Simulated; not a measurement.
**BaZrO3: valence-band photoemission**

Wanted: projected DOS of BaZrO3, weighted into photoemission and X-ray emission spectra, at several levels of theory.

Method: DFT, PBE, plane-wave PAW, default files, scalar-relativistic, in the first sound run; inputs show where later runs differ.

## 1. The starting structure

It takes space group Pm-3m (No. 221, cubic). The conventional cell has a = 4.191 Å, b = 4.191 Å, c = 4.191 Å, α = 90.00°, β = 90.00°, γ = 90.00°. Nearest to Ba lie 12 O at 2.96 Å. Nearest to Zr lie 6 O at 2.10 Å. Nearest to O lie 2 Zr at 2.10 Å and 4 Ba at 2.96 Å. Farther neighbours and most contacts between anions are not listed.

Coordinates:

```cif
data_structure
_symmetry_space_group_name_H-M 'P 1'
_symmetry_Int_Tables_number 1
_cell_length_a 4.1913
_cell_length_b 4.1913
_cell_length_c 4.1913
_cell_angle_alpha 90.000
_cell_angle_beta 90.000
_cell_angle_gamma 90.000
_cell_volume 73.63
loop_
_atom_site_label
_atom_site_type_symbol
_atom_site_fract_x
_atom_site_fract_y
_atom_site_fract_z
_atom_site_occupancy
Ba1 Ba 0.00000 0.00000 0.00000 1
Zr2 Zr 0.50000 0.50000 0.50000 1
O3 O 0.50000 0.50000 0.00000 1
O4 O 0.50000 0.00000 0.50000 1
O5 O 0.00000 0.50000 0.50000 1
```

## 2. Self-consistent run, DOS and bands

The base run gives the projected DOS, from which the spectra are built. The DOS is taken on a denser mesh than the density.

Contents of input.yaml:

```yaml
crystal:
  lattice:
    - [4.19134, 0.0, 0.0]
    - [0.0, 4.19134, 0.0]
    - [0.0, 0.0, 4.19134]
  atoms:
    - { symbol: Ba, position: [0.0, 0.0, 0.0] }
    - { symbol: Zr, position: [0.5, 0.5, 0.5] }
    - { symbol: O, position: [0.5, 0.5, 0.0] }
    - { symbol: O, position: [0.5, 0.0, 0.5] }
    - { symbol: O, position: [0.0, 0.5, 0.5] }
kpoints:
  mp_grid: { grid: [6, 6, 6] }
  band_path:
    path:
      - [[0.0, 0.0, 0.0], [0.0, 0.5, 0.0], [0.5, 0.5, 0.0], [0.0, 0.0, 0.0], [0.5, 0.5, 0.5], [0.0, 0.5, 0.0]]
      - [[0.5, 0.5, 0.5], [0.5, 0.5, 0.0]]
    npoints: 15
scf:
  occupations: { method: fermi_dirac, width: 0.02 }
  n_extra_bands: 14
hamiltonian:
  xc: pbe
  pseudopotentials: { kind: paw }
output:
  forces: true
  stress: true
  dos:
    projected: true
    de: 0.05
    e_range: [-30, 12]
    nscf_kmesh: { grid: [10, 10, 10] }
  fatbands: true
```

Started as:

```
dft run input.yaml --threads 2 --pin off --max-ram 4096MiB --backend cpu --events-out ev --progress --plain --runs-dir out
```

Numbers of over 12 decimals in the logs are rounded to 6 here.

Log:

```text
scf.n_extra_bands = 14 over 20 filled bands (N_el = 40.0): the run solves 34 bands
Engine: dft, aarch64-unknown-linux-gnu
Pseudopotentials: kind: paw
Pseudopotential: Ba, paw, valence charge 10, recommended cutoff 420 eV (normal), Ba.paw
Pseudopotential: Zr, paw, valence charge 12, recommended cutoff 420 eV (normal), Zr.paw
Pseudopotential: O, paw, valence charge 6, recommended cutoff 420 eV (normal), O.paw
Functional definition: PBE
  parameter kappa = 0.804
  parameter beta = 0.066725
  exchange = pbe_x(kappa = kappa, mu = beta*pi^2/3)
  correlation = pbe_c(beta = beta)
Crystal: 5 atoms, lattice volume = 73.631 Å³
Basis set: ecut = 420 eV, 1419 PW (Γ), exchange–correlation on 60×60×60 points (8 copies of the dense FFT grid, shifted against one another)
Bands: 34, of which v1, the nominal top of the filled ones, is band 20 counted from 1 (19 counted from 0)
Symmetry: 48 space group operations
Space group: Pm-3m (ITA 221), of the structure as read, at distance tolerance 4.2e-5 Å
k-points: 20 of 216
Non-local potential: Ba, projectors of the file, l = 0: 3, l = 1: 2, l = 2: 2, l = 3: 2
Non-local potential: Zr, projectors of the file, l = 0: 3, l = 1: 2, l = 2: 2, l = 3: 2
Non-local potential: O, projectors of the file, l = 0: 2, l = 1: 2, l = 2: 1
PAW form: soft (Blöchl's): semilocal exchange-correlation on the pseudo side does not see the compensation charge
PAW one-centre angular grid: Ba, 194 points (default); XC on 64 Gauss nodes
PAW one-centre angular grid: Zr, 590 points (default); XC on 64 Gauss nodes
PAW one-centre angular grid: O, 110 points (default); XC on 64 Gauss nodes
Initial density: superposition of atomic densities (neutral atoms: chi_scale 0, normalization atom), corrected by the library's trained network
Initial wavefunctions: pseudopotential atomic-orbital guess
Functional: x = pbe(κ = 0.804, μ = 0.219515), c = pbe(β = 0.066725)
SCF iter   1: F=—  HF=-11844.670380 eV  |F-HF|=—  |Δ(HF+E_count)|=         —  Δρ=9.44e-4  dr2=5.91e-4  ethr=1.77e-3  ⟨swp⟩=6.8  Hψ=3629  notcnv=0  defer=37
preconditioner: auto → Resta (q_TF=auto, 2.464 Å⁻¹)  ε∞=3.1  [insulator: Δε(μ)=3.227 eV  Ē_g=18.391 eV  σ=0.020 eV  W_gap=1.00  n_scr=18 (ndim 8)  ℏωp=26.7 eV  f_vac=0.000  D(μ)=0.00/eV (n_scr^D=0)  ε∞_Penn≈3.1]
SCF iter   2: F=—  HF=-11844.670741 eV  |F-HF|=—  |Δ(HF+E_count)|=   3.61e-4  Δρ=8.76e-4  dr2=4.53e-4  ethr=1.48e-6  ⟨swp⟩=2.0  Hψ=1290  notcnv=0  defer=104
SCF iter   3: F=—  HF=-11844.670731 eV  |F-HF|=—  |Δ(HF+E_count)|=   9.23e-6  Δρ=5.01e-4  dr2=1.50e-4  ethr=1.13e-6  ⟨swp⟩=1.0  Hψ=528  notcnv=0  defer=104
SCF iter   4: F=—  HF=-11844.670769 eV  |F-HF|=—  |Δ(HF+E_count)|=   3.78e-5  Δρ=7.61e-5  dr2=1.95e-6  ethr=3.76e-7  ⟨swp⟩=2.0  Hψ=731  notcnv=0  defer=104
SCF iter   5: F=—  HF=-11844.670693 eV  |F-HF|=—  |Δ(HF+E_count)|=   7.59e-5  Δρ=3.04e-5  dr2=6.24e-7  ethr=4.87e-9  ⟨swp⟩=2.9  Hψ=986  notcnv=0  defer=104
SCF iter   6: F=-11844.670693 eV  HF=-11844.670693 eV  |F-HF|=4.75e-8  |Δ(HF+E_count)|=   5.20e-8  Δρ=9.24e-6  dr2=6.58e-8  ethr=2.50e-10  ⟨swp⟩=10.1  Hψ=3865  notcnv=0
SCF 1 converged in 6 iterations: F = -11844.670693 eV  dr2 = 6.58e-8
  greatest PAW one-centre occupation: 0.995 electrons in one spin orbital (limit 2), on the Zr atom at site 1 (counted from 0), in its partial waves of l = 0
NSCF: frozen V_eff on 92 k-points
NSCF: frozen V_eff on 56 k-points
SCF converged after 6 iterations
Free energy (F): -11844.670693 eV
Harris-Foulkes:  -11844.670693 eV  (|F-HF|=4.75e-8)
Internal energy: -11844.670693 eV  (E = F + TS)
E sigma→0 (E₀):  -11844.670693 eV
Fermi energy:    11.459151 eV
--- Per-component energies (eV) ---
  E_band       = -90.947371
  E_kinetic    = 1034.035289
  E_local      = -1940.235441  (includes V_loc(G=0)·N_el)
  E_nonlocal   = 275.969881
  E_hartree    = 688.078228
  E_xc         = -556.324678
  E_vxc        = -615.812928  (∫ρ·V_xc dr)
  E_paw        = -8652.424345  (= ΣΔE_a)
  E_vpaw       = -221.058923  (= ΣTr[D̂ρ^β])
  E_aug_tail   = 0.007365  (compensation charges beyond the density's cutoff)
  E_ewald      = -2693.776990
  E_smearing   = -0.000000  (= −TS)
  E_closure    = -0.000000  (closes the sum)
  Σ components = -11844.670693   (vs F -11844.670693, Δ=0.00e0)
--- Forces (eV/Å), atoms counted from 1 ---
  atom   1  Ba    -0.00000000    -0.00000000    -0.00000000
  atom   2  Zr     0.00000000     0.00000000     0.00000000
  atom   3  O      0.00000000     0.00000000     0.00000000
  atom   4  O     -0.00000000    -0.00000000     0.00000000
  atom   5  O      0.00000000    -0.00000000    -0.00000000
  max |Σ_I F_I| component: 2.56e-29 eV/Å
--- Stress (GPa, compression-positive) ---
        4.048579       0.000000       0.000000
        0.000000       4.048579       0.000000
        0.000000       0.000000       4.048579
  P = ⅓ Tr σ = 4.0486 GPa (40.486 kbar)
--- Band table (eV; the first three rows and the last of 20) ---
  k-point 0: bands = [... 16 lower, 8.8318, 9.6341, 9.6341, 9.6341, 13.0704, 13.0704, 13.0704, 14.5807, ... 10 higher]
  k-point 1: bands = [... 16 lower, 8.6509, 8.9890, 9.5480, 9.5480, 13.1518, 13.6670, 13.6670, 14.9943, ... 10 higher]
  k-point 2: bands = [... 16 lower, 8.3047, 8.3345, 9.4410, 9.4410, 13.3337, 14.8664, 14.8664, 15.8604, ... 10 higher]
  k-point 19: bands = [... 16 lower, 7.3380, 9.8300, 9.8300, 9.8300, 15.9005, 15.9005, 15.9005, 16.8292, ... 10 higher]
```

It took 8.2 s on 2 threads of Arm Neoverse V2, shared host; peak memory 0.39 GiB.

In the SCF lines HF is the Harris–Foulkes energy and dr2 the Hartree energy of the density residual, in eV; the loop may stop once dr2 is under the threshold and the program's other checks hold. Hψ counts applications of the Hamiltonian.

This step gave:

```
free energy                                    : -11844.6707 eV
Fermi energy                                   : 11.46 eV
symmetry operations                            : 48
pressure                                       : 4.049 GPa
gap on the k-mesh                              : 3.240 eV
zero of energy                                 : valence-band maximum
share of occupied states in no projected shell : 0.0096 of the occupied states in the window
gap on the path                                : 3.240 eV
least direct gap on the path                   : 3.436 eV
valence top on path                            : 0 eV
```

The electronic bands at the labelled points (eV, zero at the valence-band maximum; v1 is the highest filled band, c1 the lowest empty one):

```tsv
point	v4	v3	v2	v1	c1	c2	c3	c4
Γ	-1.00	-0.20	-0.20	-0.20	3.24	3.24	3.24	4.75
0.47 of the way	-1.31	-1.18	-0.33	-0.33	3.39	4.30	4.30	5.50
X	-1.72	-1.64	-0.43	-0.43	3.61	5.72	5.72	6.52
0.53 of the way	-1.24	-1.08	-0.67	-0.38	4.77	5.71	5.95	7.16
M	-0.90	-0.90	-0.77	-0.05	5.71	5.71	6.52	6.58
0.53 of the way	-1.33	-0.97	-0.53	-0.52	4.36	4.45	4.72	6.28
Γ	-1.00	-0.20	-0.20	-0.20	3.24	3.24	3.24	4.75
0.47 of the way	-1.87	-0.70	-0.70	-0.58	4.85	4.85	5.10	6.85
R	-2.49	0.00	0.00	0.00	6.07	6.07	6.07	7.00
0.53 of the way	-1.84	-0.86	-0.58	-0.49	5.14	5.91	6.00	7.38
X	-1.72	-1.64	-0.43	-0.43	3.61	5.72	5.72	6.52
jump to R	-2.49	0.00	0.00	0.00	6.07	6.07	6.07	7.00
0.47 of the way	-2.43	-0.43	-0.43	-0.02	6.07	6.07	6.33	6.82
M	-0.90	-0.90	-0.77	-0.05	5.71	5.71	6.52	6.58
```

Of the projections kept (Ba s, Ba p, Zr s, Zr d, O s, O p, not projected), the largest for each band there; the rest of the weight can lie on other orbitals:

```tsv
point	v4	v3	v2	v1	c1	c2	c3	c4
Γ	O p 0.97	O p 0.97	O p 0.97	O p 0.97	Zr d 0.92	Zr d 0.92	Zr d 0.92	not projected 0.89
X	O p 0.75	O p 0.91	O p 0.96	O p 0.96	Zr d 0.98	Zr d 0.76	Zr d 0.76	not projected 0.92
M	O p 0.94	O p 0.94	O p 0.94	O p 0.98	Zr d 0.74	Zr d 0.74	not projected 0.42	not projected 0.40
Γ	O p 0.97	O p 0.97	O p 0.97	O p 0.97	Zr d 0.92	Zr d 0.92	Zr d 0.92	not projected 0.89
R	O p 0.64	O p 0.99	O p 0.99	O p 0.99	not projected 1.00	not projected 1.00	not projected 1.00	Zr d 0.65
X	O p 0.75	O p 0.91	O p 0.96	O p 0.96	Zr d 0.98	Zr d 0.76	Zr d 0.76	not projected 0.92
```

The DOS has structure finer than the step of the table below, so its rows give means over 1 eV, whole bins alone (the curve runs from -27.0 to 10.0 eV). Peaks (eV: height): total -25.4: 18.9, -25.2: 21.4, -25.0: 14.7, -10.3: 16.8; O 2p -3.5: 3.75, -2.3: 6.15, -0.6: 8.77; Ba 5p -10.3: 15.9; Zr 4d -3.5: 1.27, -2.3: 1.54, 5.7: 3.31, 7.6: 1.18; Ba 6p/5d* 7.6: 3.22, 8.1: 4.17, 8.7: 6.27.

* holds the states left over by the projection beside any projected weight of its own. DOS against E, zero at the valence-band maximum; means over each step; 7 of 11 lines; values in states/eV/cell:

```tsv
E (eV)	total	O 2p	Ba 5p	Zr 4d	Ba 6p/5d*	Zr 5s	O 2s
-26	0.153	0.00179	3.7e-5	3.6e-4	0	5.2e-4	0.00709
-25	7.85	0.158	0.00172	0.0334	0	0.0429	0.170
-24	0	0	0	0	0	0	0
-23	0	0	0	0	0	0	0
-22	0	0	0	0	0	0	0
-21	0	0	0	0	0	0	0
-20	0	0	0	0	0	0	0
-19	0	0	0	0	0	0	0
-18	0	0	0	0	0	0	0
-17	0.0116	1.6e-5	3.4e-4	8.6e-4	0	0.00201	0.00823
-16	3.75	0.00564	0.0403	0.365	0	0.235	2.96
-15	2.24	0.00297	0.0334	0.0607	0	0.0126	1.94
-14	0	0	0	0	0	0	0
-13	0	0	0	0	0	0	0
-12	0	0	0	0	0	0	0
-11	0.879	0.0414	0.797	0.0286	3.2e-4	2.3e-4	0.0116
-10	5.12	0.118	4.83	0.0456	0.00276	0.00780	0.104
-9	0	0	0	0	0	0	0
-8	0	0	0	0	0	0	0
-7	0	0	0	0	0	0	0
-6	0	0	0	0	0	0	0
-5	0	0	0	0	0	0	0
-4	0.906	0.620	0	0.233	0.00386	0.0407	0.00209
-3	3.65	2.63	0	0.700	0.0786	0.114	0.0286
-2	5.88	4.67	0	0.794	0.275	0.0285	0.0254
-1	5.78	5.32	0	0.120	0.201	0.0152	0.0276
0	1.78	1.72	0	0.0123	0.0414	1.8e-4	0.00179
1	0	0	0	0	0	0	0
2	0	0	0	0	0	0	0
3	0.0566	0.00119	0	0.0512	0.00420	1.7e-6	0
4	1.11	0.0905	0	0.933	0.0876	7.4e-4	6.6e-4
5	2.26	0.336	0	1.49	0.397	0.00825	0.00684
6	3.41	0.487	0	1.54	1.19	0.0334	0.0246
7	3.56	0.294	0	0.595	1.94	0.236	0.156
8	4.20	0.205	0	0.751	2.81	0.133	0.168
9	4.13	0.237	0	0.693	2.88	0.0309	0.123
```

This run's widths, added to any smearing of the DOS itself: Gaussian 0.45 eV, Lorentzian 0.2 eV plus 0.03 an eV of depth. The intensity by binding energy, zero at the valence-band maximum; values in % of the maximum within 13 eV:

```tsv
binding energy (eV)	21.2 eV	100 eV	1486.7 eV	5414.7 eV	5950 eV
-1	2.25	2.25	0.327	0.162	0.159
0	27.3	28.8	1.71	0.393	0.370
1	82.5	85.2	5.65	1.28	1.20
2	94.7	79.8	9.96	2.16	1.99
3	61.4	45.8	8.24	2.20	2.07
4	14.3	10.1	2.32	0.789	0.756
5	2.02	1.70	0.746	0.497	0.491
6	0.925	0.918	0.808	0.653	0.649
7	0.546	0.698	1.15	1.02	1.01
8	0.364	0.715	2.10	1.96	1.95
9	0.261	1.21	6.05	5.90	5.90
10	-	9.35	66.7	66.7	66.7
11	-	4.28	26.8	26.5	26.5
12	-	1.33	4.47	4.05	4.04
13	-	1.66	2.85	2.08	2.06
14	-	3.96	4.39	2.36	2.29
15	-	27.0	24.7	10.7	10.2
16	-	39.1	36.5	15.5	14.9
17	-	7.40	7.47	3.51	3.38
18	-	2.05	2.62	1.46	1.42
19	-	1.05	1.90	1.22	1.20
20	-	0.725	1.93	1.37	1.35
21	-	0.630	2.46	1.84	1.82
22	-	0.709	3.83	2.96	2.93
23	-	1.12	7.59	5.99	5.95
24	-	3.07	23.3	18.9	18.8
25	-	15.2	122	97.0	96.2
26	-	6.34	51.6	38.8	38.3
```

Maxima picked by a test of local sharpness, so broad peaks and shoulders can be missing; peaks within 0.45 eV of a curve's cut are left out. Valence peaks, by row:

```tsv
photon energy (eV)	binding energy (eV)	height (% of the maximum within 13 eV)	main shell	its share (%)
21.2	2.169	100	O 2p	73.48
21.2	0.7187	96.12	O 2p	95.52
100	25.22	16.9	Zr 4p	54.21
100	15.57	45.22	O 2s	98.54
100	10.32	14.08	Ba 5p	67.7
100	2.119	81.53	O 2p	98.1
100	0.7187	100	O 2p	99.34
1487	25.22	137.3	Zr 4p	81.84
1487	15.57	41.49	O 2s	91.07
1487	10.32	100	Ba 5p	97.5
1487	2.269	11.31	Zr 4d	60.51
1487	0.7687	6.17	O 2p	68.24
5415	25.22	106.4	Zr 4p	68.95
5415	15.57	17.52	O 2s	86.87
5415	10.32	100	Ba 5p	99.03
5950	25.22	105.3	Zr 4p	67.29
5950	15.57	16.72	O 2s	86.39
5950	10.32	100	Ba 5p	99.07
```

Shapes are the site's partial DOS without matrix elements, which overweights lines from ligand s bands. The intensity by emission energy less the core level's binding energy, zero at the valence-band maximum; read off at these points; values in % of the unpolarised maximum:

```tsv
emission energy less the core level's binding energy (eV)	Zr L-beta2	O K
-26.0	1.78	0.724
-25.0	2.37	1.49
-24.0	1.74	0.352
-23.0	1.32	0.119
-22.0	1.33	0.0703
-21.0	1.59	0.0547
-20.0	2.16	0.0495
-19.0	3.36	0.0495
-18.0	6.25	0.0538
-17.0	14.2	0.0730
-16.0	25.0	0.137
-15.0	18.1	0.120
-14.0	8.42	0.0956
-13.0	5.06	0.121
-12.0	4.68	0.209
-11.0	6.60	1.16
-10.0	6.93	1.67
-9.0	4.95	0.349
-8.0	4.89	0.321
-7.0	6.41	0.434
-6.0	10.3	0.708
-5.0	21.2	1.57
-4.0	54.6	14.2
-3.0	95.3	51.7
-2.6	100.0	66.6
-2.0	88.4	83.2
-1.0	45.1	93.7
-0.8	38.5	99.7
0.0	20.0	38.7
1.0	9.44	2.30
```

Sums over each group's atoms; left-over states aren't shared out by site. Site centres, by row:

```tsv
group	element	shell	occupied states	centre of occupied part (eV)	centre up to the window's top (eV)
Ba1	Ba	5s	1.892	-25.1	-25.1
Ba1	Ba	6s	0.3358	-10.65	2.849
Ba1	Ba	5p	5.706	-10.41	-10.41
Zr2	Zr	5s	0.4999	-11.56	-2.381
Zr2	Zr	4p	5.642	-25.26	-25.26
Zr2	Zr	5p	0.3394	-9.994	-9.438
Zr2	Zr	4d	2.394	-5.503	3.065
O3	O	2s	5.287	-15.67	-13.48
O3	O	2p	15.29	-2.015	-1.104
```

Broadened DOS, unweighted empty DOS against E, zero at the valence-band maximum; read off at these points:

E (eV), broadened DOS, unweighted empty DOS (states/eV/cell) and a bar:
```
    2.500       0.00 
    2.750       0.00 
    3.000       0.02 
    3.250       0.16 #
    3.500       0.51 ###
    3.750       0.88 #####
    4.000       1.13 ######
    4.250       1.31 #######
    4.500       1.49 ########
    4.750       1.77 ##########
    5.000       2.24 #############
    5.250       2.91 #################
    5.500       3.89 ######################
    5.656       4.24 ########################
    5.750       4.16 ########################
    6.000       3.31 ###################
    6.250       2.48 ##############
    6.500       2.28 #############
    6.750       2.87 ################
    7.000       3.76 #####################
    7.250       4.29 ########################
    7.500       4.47 #########################
    7.750       4.25 ########################
    8.000       4.24 ########################
    8.250       4.30 #########################
    8.500       4.81 ###########################
    8.656       5.26 ##############################
    8.750       5.25 ##############################
    9.000       4.10 #######################
    9.250       2.93 #################
```

The spectra weight each projected shell by its atomic cross section (Dirac–Hartree–Slater) and angular factor, for unpolarised light with the analyser at 90° from the beam. Broadening, on top of any smearing of the DOS itself: a Gaussian of 0.45 eV and a Lorentzian of 0.2 eV plus 0.03 times the binding energy (full widths), Fermi edge at 77 K. Curves are cut 10 eV under the photon energy, above any shell that the free atom's threshold puts out of reach, or at the lower edge of the window: 9.1 eV at 21.2 eV, 27 eV at 100 eV, 27 eV at 1486.7 eV, 27 eV at 5414.7 eV and 27 eV at 5950 eV. A star in tables and legends marks shells that hold the states left over by the projection (1.0 % of the filled ones), a stand-in for orbitals that the files don't project on. Dipole terms alone, which is rough above 3 keV; no background, satellites or final-state effects.

Share of each shell in the spectrum's area (%), by photon energy:

```tsv
shell	21.2 eV	100 eV	1486.7 eV	5414.7 eV	5950 eV
Ba 5s	0.0	1.9	8.9	16.8	17.7
Ba 5p	0.0	2.9	25.5	35.0	35.5
Zr 4p	0.0	3.9	41.4	36.5	35.6
Zr 4d	19.1	0.7	4.0	0.9	0.8
O 2s	0.0	23.1	17.0	9.2	8.9
O 2p	80.7	67.3	2.5	0.3	0.3
```

Cross sections used, in Mb an electron:

```tsv
shell	21.2 eV	100 eV	1486.7 eV	5414.7 eV	5950 eV
Ba 5s	-	0.064	0.0014	1.3e-4	1.1e-4
Ba 5p	-	0.047	0.0014	9.2e-5	7.3e-5
Zr 4p	-	0.067	0.0024	1.1e-4	8.2e-5
Zr 4d	5.5	0.029	5.6e-4	6.9e-6	4.9e-6
O 2s	-	0.26	9.4e-4	2.4e-5	1.8e-5
O 2p	2.7	0.29	6.3e-5	4.6e-7	3.1e-7
```

At this lattice the functional leaves a pressure of 4.0 GPa, which widens the bands against the functional's own equilibrium.

(Part 1 of 4 ends here.)

[Logs are printed without paths, hosts, clocks, repeated set-up lines and the standing remarks that a program may print on its own settings, such as how far it seeks lower states.]

[Hosts, paths, dates, database ids (printed as entryN), source tags and the programs' standing remarks are cut or masked in the printed files.]

[Maps of the electrostatic potential energy from the program leave out the sawtooth potential of an applied field or a dipole correction, so their vacuum need not be flat; work functions include it.]

[Peak lists hold at most the 14 tallest peaks of each spectrum; further lines can be left out.]
